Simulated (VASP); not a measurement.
## From VASP inputs to the unnamed code: K2S (strained antifluorite)

INCAR

```
LWAVE = .FALSE.
SIGMA = 0.02
ISMEAR = -1
ISIF = 2
NBANDS = 19
LCHARG = .FALSE.
NSW = 0
LASPH = .TRUE.
PREC = Accurate
ENCUT = 520
LREAL = .FALSE.
NELM = 120
GGA = PE
EDIFF = 1E-7
IBRION = -1
```

KPOINTS

```
KPOINTS created by Atomic Simulation Environment
0
Gamma
6 6 6
0 0 0
```

KPOINTS_OPT

```
special points
7
Reciprocal
0.0000000000 0.0000000000 0.0000000000 1
0.5000000000 0.0000000000 0.5000000000 1
0.6250000000 0.2500000000 0.6250000000 1
0.3750000000 0.3750000000 0.7500000000 1
0.5000000000 0.5000000000 0.5000000000 1
0.5000000000 0.2500000000 0.7500000000 1
0.5000000000 0.5000000000 0.0000000000 1
```

POSCAR

```
S  K
 1.0000000000000000
     0.0000000000000000    3.5916741460999999    3.7862608029999998
     3.5916741460999999    0.0000000000000000    3.7862608029999998
     3.5916741460999999    3.5916741460999999    0.0000000000000000
 S   K
   1   2
Cartesian
  0.0000000000000000  0.0000000000000000  0.0000000000000000
  1.7958370730499997  1.7958370730499997  1.8931304014999999
  5.3875112191499985  5.3875112191499985  5.6793912044999999
```

VASP ran with the recommended PBE PAW datasets (24 valence electrons in the cell).

Write an unnamed-code input for this cell and level of theory.



```yaml
crystal:
  lattice:
    - [0.0, 3.5916741461, 3.786260803]
    - [3.5916741461, 0.0, 3.786260803]
    - [3.5916741461, 3.5916741461, 0.0]
  atoms:
    - { symbol: S, position: [0.0, 0.0, 0.0] }
    - { symbol: K, position: [0.25, 0.25, 0.25] }
    - { symbol: K, position: [0.75, 0.75, 0.75] }
kpoints:
  mp_grid: { grid: [6, 6, 6] }
  band_path:
    path:
      - [0.0, 0.0, 0.0]
      - [0.5, 0.0, 0.5]
      - [0.625, 0.25, 0.625]
      - [0.375, 0.375, 0.75]
      - [0.5, 0.5, 0.5]
      - [0.5, 0.25, 0.75]
      - [0.5, 0.5, 0.0]
    npoints: 1
hamiltonian:
  xc: pbe
scf:
  occupations: { method: fermi_dirac, width: 0.02 }
  n_extra_bands: 4
output:
  forces: true
  stress: true
  eigenvalues: true
```

Other inputs would serve too.

|  | VASP | unnamed code |
| --- | --- | --- |
| gap between bands v and c | 2.43 eV | 2.43 eV |
| least direct gap | 2.68 eV | 2.69 eV |
| pressure | 1.3 GPa | 1.3 GPa |

Datasets and cutoffs are each program's own. VASP's cell holds 24 valence electrons and the unnamed code's 24. The unnamed code's stress includes a Pulay correction; VASP's doesn't.

Cost: the PBE single point behind this (3 atoms in its input) needed 89 s (wall time) on one MPI rank of Intel Xeon Platinum 8488C. The command was `mpirun -np 1 vasp_std`. The host was shared with other jobs.
